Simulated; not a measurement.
Method: DFT PBE, scalar-relativistic, plane waves, PAW. Settings of the last relaxation (3-atom cell): 420 eV, 8×8×8 k points, Gaussian smearing of 0.02 eV, no spin polarisation.

The zero of energy is the elements' standard structures at the same level (F₂ as a molecule); no fitted shifts are applied.

Task: Propose a candidate for a cubic wide-gap insulator with formula CaF₂, with a gap near 7.1 eV, a formation energy near −3.92 eV/atom and about 14 Å³ per atom, in a cell of 3 atoms.

Result: CaF₂, space group Fm-3m (No. 225). Ca is surrounded by 8 F at 2.39 Å; around F lie 4 Ca at 2.39 Å and 6 F at 2.76 Å.

```
Ca F
1.0
     0.00000    2.75537    2.75537
     2.75537    0.00000    2.75537
     2.75537    2.75537    0.00000
Ca F
1 2
Direct
  0.50000 0.50000 0.50000
  0.25000 0.25000 0.25000
  0.75000 0.75000 0.75000
```

| Item | Value |
| --- | --- |
| Volume per atom | 13.95 Å³ |
| Density | 3.10 g/cm³ |
| Formation energy | −3.921 eV/atom |
| Gap on the 8×8×8 mesh of the 3-atom cell | 7.14 eV |

The cell was reached from a generator's guess, though it ends in a space group that the part of the Crystallography Open Database at hand lists for this formula. The answer needn't be unique; the calculation gave this one.

Kohn–Sham gaps at this level usually fall short of measured ones. A later test with randomly moved atoms came back to the same energy, though modes that don't fit the test's cell weren't probed.

Run times: of two of the runs behind this (PBE cell relaxation; inputs of 3 atoms), the shorter took 3.8 s of wall time and the longer 6 s, on one thread of Intel Xeon at 2.7 GHz. Launch command: `dft run input.yaml --threads 1 --pin off --max-ram 2560MiB --backend cpu --events-out ev --progress --plain --runs-dir out`. The hosts were shared with other jobs. The program was a development build.
